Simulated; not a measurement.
# Cr, diamond: geometry optimisation

Method: DFT, r2SCAN, plane waves (500 eV) with PAW, scalar-relativistic. (PAW data from PBE, frozen cores regenerated.)

k-point mesh 11×11×11, Fermi-Dirac smearing 0.1 eV, no spin polarisation. Cell and atoms relax.

Starting structure:

```yaml
crystal:
  lattice:
    - [0.0, 2.5297724266, 2.5297724266]
    - [2.5297724266, 0.0, 2.5297724266]
    - [2.5297724266, 2.5297724266, 0.0]
  atoms:
    - { symbol: Cr, position: [0.125, 0.125, 0.125] }
    - { symbol: Cr, position: [0.875, 0.875, 0.875] }
hamiltonian:
  xc: r2scan
  pseudopotentials:
    kind: paw
    paw:
      Cr: "pseudopotentials/Cr.paw"
basis:
  ecutwfc: 500
  fft_grid_basis: typed
kpoints:
  mp_grid: { grid: [11, 11, 11], shift: [0, 0, 0] }
magnetization:
  spin_polarized: false
scf:
  occupations: { method: fermi_dirac, width: 0.1 }
relax:
  max_steps: 60
  f_tol: 0.01
  cell: {}
```

**Question.** What cell does the relaxation end in?

**Answer.** Fd-3m with a = 5.045 Å; 16.05 Å³ per atom against 16.19 at the start (-0.8 %).

**Question.** How much energy does the relaxation gain?

**Answer.** 0.4 meV per atom.

Spin polarisation is off here; a magnetic state may lie lower.

Timing: the r2SCAN relaxation behind this (2 atoms in its input) took 23 s on one thread of Intel Xeon Platinum 8259CL (Skylake/Cascade Lake). Launch command: `dft run input.yaml --threads 1 --pin off --max-ram 3584MiB --backend cpu --events-out ev --progress --plain --runs-dir out`. The host was shared, and the program was a development build.
